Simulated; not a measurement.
Theory: DFT PBE, scalar-relativistic, plane waves, PAW, and for the lanthanide a 4f-in-core norm-conserving potential. All cells share a 690 eV cutoff and Γ-centred k meshes spaced at most about 0.3 Å⁻¹ (about 0.25 or finer for metals, 2π included). Spin is collinear.

These are static total energies at zero pressure.

Two relaxed structures of HoNbTe3:

A. (parallel moments up to 0.6 μB) Space group P4/mmm (No. 123), tetragonal, a = 3.922 Å, c = 9.591 Å. Around Ho lie 4 Te at 2.77 Å and 2 Te at 3.19 Å; Nb has 8 Te at 3.21 Å; Te on a site of symmetry 4mm has 1 Ho at 3.19 Å, 4 Nb at 3.21 Å and 1 Te at 3.22 Å; around Te on a site of symmetry 4/mmm lie 4 Ho at 2.77 Å.

B. (parallel moments up to 0.2 μB) Space group Pm-3m (No. 221), cubic, a = 5.417 Å. Around Ho lie 12 Te at 3.83 Å; around Nb lie 6 Te at 2.71 Å; Te is surrounded by 2 Nb at 2.71 Å, 4 Ho at 3.83 Å and 8 Te at 3.83 Å.

Task: Which would you expect to be lower, and how large is the difference?

Result: A is lower, by 283 meV/atom. A has space group P4/mmm (No. 123), 29.5 Å³/atom and no gap on its mesh; B has the cubic perovskite type, space group Pm-3m (No. 221), 31.8 Å³/atom and no gap. Counting Te atoms around Ho and Nb (those within 1.25 times the shortest such distance or 1.15 times the sum of covalent radii, 1.27 where that leaves under three; a plus sign parts nearer from farther groups), A has Ho 4+2, Nb 8 and B has Ho 12, Nb 6. The denser one is the lower, and pressure would at first widen the difference. Both come from invented guesses. The lowest form computed isn't among them: it has space group P6_3/mmc (No. 194), 28.6 Å³/atom and lies 45 meV/atom below the best shown.

Spin–orbit coupling, which can matter for Te, is left out. Another magnetic order may lie lower. Cells relaxed within their symmetry can be saddle points. Some structure types and database cells were kept out of the candidates from the start, so a known form may be missing.

The lanthanide is trivalent by construction, without f bands, f moments or other valences.
